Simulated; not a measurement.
**ZrO2 at a changed volume: ⁹¹Zr NMR of the central transition**

Cell: a refined structure from the COD, relaxed with PBE at fixed cell and then changed (volume scaled by 0.98, ions relaxed).

```cif
data_ZrO2
_symmetry_space_group_name_H-M 'P2_1/c'
_symmetry_Int_Tables_number 14
_cell_length_a 5.1075
_cell_length_b 5.1737
_cell_length_c 5.2743
_cell_angle_alpha 90.000
_cell_angle_beta 99.173
_cell_angle_gamma 90.000
loop_
_atom_site_label
_atom_site_type_symbol
_atom_site_symmetry_multiplicity
_atom_site_Wyckoff_symbol
_atom_site_fract_x
_atom_site_fract_y
_atom_site_fract_z
Zr Zr 4 e 0.2773 0.0413 0.2095
O5 O 4 e 0.0768 0.3484 0.3311
O9 O 4 e 0.4456 0.7588 0.4822
```

One atom of each set is listed.

The numbers come from a DFT calculation (PBE, plane waves and PAW, scalar-relativistic, 420 eV cutoff, Γ-centred 6×6×6 k-points, Fermi–Dirac smearing 0.02 eV).

⁹¹Zr has I = 5/2 and Q = -176.0 mb (Pyykkö 2018); at 18.8 T its Larmor frequency is ν₀ = 74.7 MHz. Only the quadrupole interaction is simulated: positions count from each site's isotropic chemical shift, and shift anisotropy, dipolar and J coupling are left out.

Task: Simulate the second-order pattern (static powder, Gaussian broadening 10 kHz) of site Zr (7 O at 2.05–2.23 Å).

Result: The calculation gives C_Q = -24.8 MHz and η = 0.21, so ν_Q = 3.73 MHz and the centre of gravity lies at -673 ppm (-50.3 kHz).

```
offset (kHz)  height
      -218.1       0
      -207.1       4
      -196.0      37
      -184.9      53
      -173.9      57
      -162.8      62
      -151.7      69
      -140.7      85
      -129.6     100
      -118.5      78
      -107.4      66
       -96.4      60
       -85.3      56
       -74.2      53
       -63.2      51
       -52.1      50
       -41.0      49
       -30.0      49
       -18.9      48
        -7.8      48
         3.3      42
        14.3      39
        25.4      41
        36.5      44
        47.5      49
        58.6      56
        69.7      74
        80.7      98
        91.8      67
       102.9      38
       114.0       4
       125.0       0
```

Without spin–orbit coupling (the program notes it for Zr) the gradients can shift by some per cent, and by up to a factor of two, as the program warns. At this changed cell the PBE pressure is 9 GPa.

The relaxation (5 steps) took 37 s of wall time (2.4 min of CPU time) and 0.91 GiB at its peak, on 4 threads of Arm Neoverse V2 (aarch64; 8 cores open to the job, memory cap 8.0 GiB, no GPU), a shared host with a load of 0.7 a core.
